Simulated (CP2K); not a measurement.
Settings test, CP2K on BAs

Simulated with CP2K 2026.2. This is a test of settings. The cell was built from a prototype and was relaxed with r2SCAN in plane waves (unnamed code). Not every such cell is a known phase. All runs are without spin polarisation.

The symmetry is F-43m (No. 216, cubic); conventional cell a = 4.784 Å, 13.68 Å³ an atom. B is surrounded by 4 As at 2.07 Å; As is surrounded by 4 B at 2.07 Å.

The base run uses PBE in the SZV-MOLOPT-SR basis.

```
&GLOBAL
 PROJECT run
 RUN_TYPE ENERGY_FORCE
 PRINT_LEVEL LOW
&END GLOBAL
&FORCE_EVAL
 METHOD QS
 STRESS_TENSOR ANALYTICAL
 &DFT
  BASIS_SET_FILE_NAME BASIS_MOLOPT
  POTENTIAL_FILE_NAME GTH_POTENTIALS
  &QS
   EXTRAPOLATION USE_GUESS
  &END QS
  &MGRID
   CUTOFF 350
   REL_CUTOFF 50
  &END MGRID
  &XC
   &XC_FUNCTIONAL PBE
   &END XC_FUNCTIONAL
  &END XC
  &KPOINTS
   SCHEME MONKHORST-PACK 5 5 5
   SYMMETRY F
   FULL_GRID F
  &END KPOINTS
  &SCF
   ADDED_MOS 8
   EPS_SCF 1e-6
   MAX_SCF 80
   &DIAGONALIZATION
   &END DIAGONALIZATION
   &MIXING
    METHOD BROYDEN_MIXING
    ALPHA 0.3
   &END MIXING
   &SMEAR
    METHOD FERMI_DIRAC
    ELECTRONIC_TEMPERATURE [K] 232
   &END SMEAR
   &PRINT
    &ITERATION_INFO
    &END ITERATION_INFO
   &END PRINT
  &END SCF
  &PRINT
   &BAND_STRUCTURE
    FILE_NAME bands.bs
    ADDED_MOS 6
    &KPOINT_SET
     UNITS B_VECTOR
     SPECIAL_POINT 0.00000000 0.00000000 0.00000000
     NPOINTS 0
    &END KPOINT_SET
    &KPOINT_SET
     UNITS B_VECTOR
     SPECIAL_POINT -0.50000000 -0.50000000 0.00000000
     NPOINTS 0
    &END KPOINT_SET
    &KPOINT_SET
     UNITS B_VECTOR
     SPECIAL_POINT -0.37500000 -0.37500000 0.25000000
     NPOINTS 0
    &END KPOINT_SET
    &KPOINT_SET
     UNITS B_VECTOR
     SPECIAL_POINT -0.37500000 0.00000000 0.37500000
     NPOINTS 0
    &END KPOINT_SET
    &KPOINT_SET
     UNITS B_VECTOR
     SPECIAL_POINT 0.00000000 0.00000000 0.50000000
     NPOINTS 0
    &END KPOINT_SET
    &KPOINT_SET
     UNITS B_VECTOR
     SPECIAL_POINT -0.50000000 -0.25000000 0.25000000
     NPOINTS 0
    &END KPOINT_SET
    &KPOINT_SET
     UNITS B_VECTOR
     SPECIAL_POINT 0.00000000 0.39843700 0.39843800
     NPOINTS 0
    &END KPOINT_SET
   &END BAND_STRUCTURE
  &END PRINT
 &END DFT
 &SUBSYS
  &CELL
   A 3.38261161 0.00000000 0.00000000
   B 1.69130580 2.92942758 0.00000000
   C 1.69130580 0.97647586 2.76189081
  &END CELL
  &COORD
   SCALED
   B -0.00000000 0.00000000 0.00000000
   As 0.25000000 0.25000000 0.25000000
  &END COORD
  &KIND B
   BASIS_SET SZV-MOLOPT-SR-GTH
   POTENTIAL GTH-PBE
  &END KIND
  &KIND As
   BASIS_SET SZV-MOLOPT-SR-GTH
   POTENTIAL GTH-PBE
  &END KIND
 &END SUBSYS
 &PRINT
  &STRESS_TENSOR
  &END STRESS_TENSOR
  &FORCES
  &END FORCES
 &END PRINT
&END FORCE_EVAL
```

Command: `cp2k.psmp -i run.inp`. It took 3.1 s on 2 threads of Arm Neoverse V1, with other jobs on the host, peak memory 0.18 GiB.

It converged with a gap of 4.08 eV and a pressure of 8.85 GPa (positive in compression). Pressures on CP2K's grid carry noise of some tenths of a GPa.

Each further run moved one setting: XC_FUNCTIONAL (functional, with the PBE potentials kept); CUTOFF (density grid cutoff in Ry); REL_CUTOFF (grid cutoff relative to the Gaussians, in Ry); EPS_SCF (SCF threshold); CHARGE (charge of the cell). Changes are from the base run, which isn't itself converged in every setting; energies of another Hamiltonian, functional, basis or charge aren't compared, and those at a high electronic temperature are mostly its entropy term. CP2K's gap is over the listed points.

```csv
setting,how it ended,gap change (eV),energy change (meV/atom),pressure change (GPa),time (s)
XC_FUNCTIONAL = PADE,converged,-0.07,–,-1.77,3
CUTOFF = 1000,converged,0.00,0.0,0.00,5.2
REL_CUTOFF = 30,converged,0.00,-0.1,0.01,2.3
XC_FUNCTIONAL = BLYP,converged,0.09,–,4.85,3
EPS_SCF = 1e-9,converged,0.00,0.0,0.00,4.3
CHARGE = 1 (poor on purpose),converged,–,–,–,3
```

CUTOFF = 1000 changes nothing that matters here. REL_CUTOFF = 30 changes nothing that matters here. EPS_SCF = 1e-9 changes nothing that matters here.

The runs are scalar-relativistic, without spin-orbit coupling.
